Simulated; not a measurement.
input.yaml

```yaml
crystal:
  lattice:
    - [7.7967122587, 0.0, 0.0]
    - [-3.8983561294, 6.752150882, 0.0]
    - [0.0, 0.0, 4.6317358165]
  atoms:
    - { symbol: K, position: [1.0, 1.0, 1.0] }
    - { symbol: K, position: [0.3333333333, 0.6666666667, 0.5] }
    - { symbol: K, position: [0.6666666667, 0.3333333333, 0.5] }
hamiltonian:
  xc: rpbe
  pseudopotentials:
    kind: paw
    paw:
      K: "pseudopotentials/K.paw"
basis:
  ecutwfc: 420
  fft_grid_basis: typed
kpoints:
  mp_grid: { grid: [6, 6, 9], shift: [0, 0, 0] }
magnetization:
  spin_polarized: false
scf:
  occupations: { method: fermi_dirac, width: 0.1 }
```

Terminal output

```
Engine: dft, x86_64-unknown-linux-gnu
Pseudopotentials: kind: paw
Pseudopotential: K, paw, valence charge 9, recommended cutoff 420 eV (normal) 
Functional definition: RPBE
  parameter kappa = 0.804
  parameter beta = 0.06672455060314922
  exchange = rpbe_x(kappa = kappa, mu = beta*pi^2/3)
  correlation = pbe_c(beta = beta)
Crystal: 3 atoms, lattice volume = 243.836 Å³
Basis set: ecut = 420 eV, 4773 PW (Γ)
Bands: 18, of which v1, the nominal top of the filled ones, is band 14 counted from 1 (13 counted from 0)
Symmetry: 24 space group operations
Space group: P6/mmm (ITA 191), of the structure as read, at distance tolerance 6.2e-5 Å
k-points: 35 of 324
Non-local potential: K, projectors of the file, l = 0: 3, l = 1: 2, l = 2: 2
PAW form: soft (Blöchl's): semilocal exchange-correlation on the pseudo side does not see the compensation charge
PAW frozen core: K, regenerated for the run's functional, and the local potential with it (the file was generated under x = pbe(κ = 0.804, μ = 0.2195149727645171), c = pbe(β = 0.06672455060314922))
PAW one-centre angular grid: K, 110 points (default); XC on 64 Gauss nodes
Initial density: superposition of atomic densities (neutral atoms: chi_scale 0, normalization atom), corrected by the library's trained network
Initial wavefunctions: pseudopotential atomic-orbital guess
Functional: x = rpbe, c = pbe(β = 0.06672455060314922)
SCF iter   1: F=—  HF=-4626.267074 eV  |F-HF|=—  |Δ(HF+E_count)|=         —  Δρ=1.49e-3  dr2=2.64e-3  ethr=1.77e-3  ⟨swp⟩=6.3  Hψ=3583  notcnv=0
SCF iter   2: F=—  HF=-4626.268078 eV  |F-HF|=—  |Δ(HF+E_count)|=   1.00e-3  Δρ=8.30e-4  dr2=1.06e-3  ethr=9.79e-6  ⟨swp⟩=2.1  Hψ=1008  notcnv=0
SCF iter   3: F=—  HF=-4626.268989 eV  |F-HF|=—  |Δ(HF+E_count)|=   9.11e-4  Δρ=1.17e-4  dr2=9.27e-5  ethr=3.93e-6  ⟨swp⟩=2.9  Hψ=1128  notcnv=0
SCF iter   4: F=—  HF=-4626.269140 eV  |F-HF|=—  |Δ(HF+E_count)|=   1.51e-4  Δρ=4.70e-5  dr2=1.40e-5  ethr=3.43e-7  ⟨swp⟩=1.9  Hψ=689  notcnv=0
SCF iter   5: F=—  HF=-4626.269139 eV  |F-HF|=—  |Δ(HF+E_count)|=   4.25e-7  Δρ=1.44e-5  dr2=1.53e-6  ethr=5.17e-8  ⟨swp⟩=1.9  Hψ=683  notcnv=0
SCF iter   6: F=—  HF=-4626.269140 eV  |F-HF|=—  |Δ(HF+E_count)|=   2.75e-7  Δρ=5.10e-6  dr2=1.56e-7  ethr=5.66e-9  ⟨swp⟩=2.1  Hψ=952  notcnv=0
SCF iter   7: F=-4626.269140 eV  HF=-4626.269140 eV  |F-HF|=1.05e-8  |Δ(HF+E_count)|=   1.09e-7  Δρ=1.79e-6  dr2=3.81e-8  ethr=3.70e-10  ⟨swp⟩=2.0  Hψ=1249  notcnv=0
SCF 1 converged in 7 iterations: F = -4626.269140 eV  dr2 = 3.81e-8
SCF converged after 7 iterations
Free energy (F): -4626.269140 eV
Harris-Foulkes:  -4626.269140 eV  (|F-HF|=1.05e-8)
Internal energy: -4626.185463 eV  (E = F + TS)
E sigma→0 (E₀):  -4626.227301 eV
Entropy (-TS):   -0.083677 eV (-27.892 meV/atom)
Fermi energy:    1.497118 eV
--- Per-component energies (eV) ---
  E_band       = -439.175451
  E_kinetic    = 756.756340
  E_local      = -2331.885226  (includes V_loc(G=0)·N_el)
  E_nonlocal   = 35.998872
  E_hartree    = 837.308911
  E_xc         = -403.504543
  E_vxc        = -489.923152  (∫ρ·V_xc dr)
  E_paw        = -2355.928163  (= ΣΔE_a)
  E_vpaw       = -84.739252  (= ΣTr[D̂ρ^β])
  E_aug_tail   = -0.000010  (compensation charges beyond the density's cutoff)
  E_ewald      = -1164.783727
  E_core_change = -0.147916  (= ΣΔE_core)
  E_smearing   = -0.083677  (= −TS)
  E_closure    = -0.000000  (closes the sum)
  Σ components = -4626.269140   (vs F -4626.269140, Δ=0.00e0)
```

The run behind this (3 atoms in its input) took 1.7 s of wall time on 2 threads (processor not recorded). The program was a development build.
